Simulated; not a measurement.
# SnP: the cost of one run

Method: DFT PBE, scalar-relativistic, plane waves, PAW.

## 1. The structure to begin with

The structure is tetragonal, space group I4mm (No. 107). Conventional cell: a = 3.831 Å, b = 3.831 Å, c = 5.963 Å, α = 90.00°, β = 90.00°, γ = 90.00°. Sn (site symmetry 4mm) has 5 P at 2.55 to 2.74 Å as nearest neighbours. Around P (site symmetry 4mm) lie 5 Sn at 2.55 to 2.74 Å.

Coordinates:

```xyz
2
Lattice="-1.9155 1.9155 2.9815 1.9155 -1.9155 2.9815 1.9155 1.9155 -2.9815" Properties=species:S:1:pos:R:3 pbc="T T T"
Sn    0.0000    0.0000    0.0000
P     0.0000    0.0000    2.5522
```

This is candidate A: structure reported for this formula (I4mm, No. 107).

(A quick probe on a coarse mesh, which set the mesh and smearing, is not shown.)

## 3. A loose first relaxation (candidate A)

Input file input.yaml:

```yaml
crystal:
  lattice:
    - [-1.9155, 1.9155, 2.9815]
    - [1.9155, -1.9155, 2.9815]
    - [1.9155, 1.9155, -2.9815]
  atoms:
    - { symbol: Sn, position: [0.0, 0.0, 0.0] }
    - { symbol: P, position: [0.428, 0.428, 0.0] }
basis:
  ecutwfc: 420
kpoints:
  mp_grid: { grid: [6, 6, 6] }
hamiltonian:
  xc: pbe
scf:
  occupations: { method: gaussian, width: 0.1 }
  lower_state_search: "off"
output:
  forces: true
  stress: true
  eigenvalues: true
relax:
  adjacent_minimum: "off"
  f_tol: 0.04
  max_steps: 70
  cell: { stress_tol: 0.4 }
```

On the command line:

```
> dft run input.yaml --threads 1 --pin off --max-ram 2560MiB --backend cpu --events-out ev --progress --plain --runs-dir out
```

What time and memory should one allow on 1 thread of Intel Xeon 6975P-C (Granite Rapids), shared host?

About 4.6 s, with a peak of 0.36 GiB.
